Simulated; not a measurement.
## CeTe2 (UAs2-type structure)

Method: r²SCAN, scalar-relativistic; no spin polarisation; PAW, 500 eV, 6×6×4 k-mesh, Gaussian smearing of 0.05 eV. The datasets are the program's generated set soft_2.

```xyz
6
Lattice="4.5667 0.0000 0.0000 0.0000 4.5667 0.0000 0.0000 0.0000 8.8333" Properties=species:S:1:pos:R:3 pbc="T T T"
Ce    2.2833    0.0000    2.3313
Ce    0.0000    2.2833    6.5020
Te    2.2833    0.0000    5.5913
Te    0.0000    2.2833    3.2420
Te    0.0000    0.0000    0.0000
Te    2.2833    2.2833    0.0000
```

The compound is reported in the structure type of the start.

Which orbitals carry the states at the Fermi level, and how many states are there?

Within 0.1 eV of it: Ce 4f 92 % (shares among the projected shells). The Fermi level sits on a steep edge: the density of states is 7.0, 7.5 and 24.4 states/eV per cell at −0.1, 0 and +0.1 eV.

Density of states (tetrahedra, averaged over 0.4 eV; states/eV per cell of 6 atoms; energy in eV from the Fermi level):

```json
{"E (eV)": "-5.65", "DOS": "1.4"}
{"E (eV)": "-5.25", "DOS": "1.9"}
{"E (eV)": "-4.85", "DOS": "3.6"}
{"E (eV)": "-4.45", "DOS": "3.1"}
{"E (eV)": "-4.05", "DOS": "5.1"}
{"E (eV)": "-3.65", "DOS": "4.9"}
{"E (eV)": "-3.25", "DOS": "6.3"}
{"E (eV)": "-2.85", "DOS": "6.4"}
{"E (eV)": "-2.45", "DOS": "6.0"}
{"E (eV)": "-2.05", "DOS": "7.3"}
{"E (eV)": "-1.65", "DOS": "3.9"}
{"E (eV)": "-1.25", "DOS": "2.1"}
{"E (eV)": "-0.85", "DOS": "1.7"}
{"E (eV)": "-0.45", "DOS": "1.9"}
{"E (eV)": "-0.05", "DOS": "10.5"}
{"E (eV)": "0.35", "DOS": "54.0"}
{"E (eV)": "0.75", "DOS": "6.4"}
{"E (eV)": "1.15", "DOS": "2.2"}
{"E (eV)": "1.55", "DOS": "3.3"}
{"E (eV)": "1.95", "DOS": "5.8"}
{"E (eV)": "2.35", "DOS": "7.4"}
{"E (eV)": "2.75", "DOS": "7.0"}
{"E (eV)": "3.15", "DOS": "6.2"}
{"E (eV)": "3.55", "DOS": "5.6"}
{"E (eV)": "3.95", "DOS": "7.3"}
{"E (eV)": "4.35", "DOS": "5.5"}
{"E (eV)": "4.75", "DOS": "3.4"}
{"E (eV)": "5.15", "DOS": "3.5"}
```

These numbers lack spin–orbit coupling. Spin polarisation wasn't allowed in this run, so with an open shell this may not be the ground state.

The r2SCAN single point behind this (6 atoms in its input) took 37 s of wall time on 4 threads of AMD EPYC 9B45 (Zen 5), with a peak memory of 1.7 GiB. Command: `dft run input.yaml --threads 4 --pin off --max-ram 8192MiB --backend cpu --events-out ev --progress --plain --runs-dir out`. The host was shared with other jobs. The program was a development build.
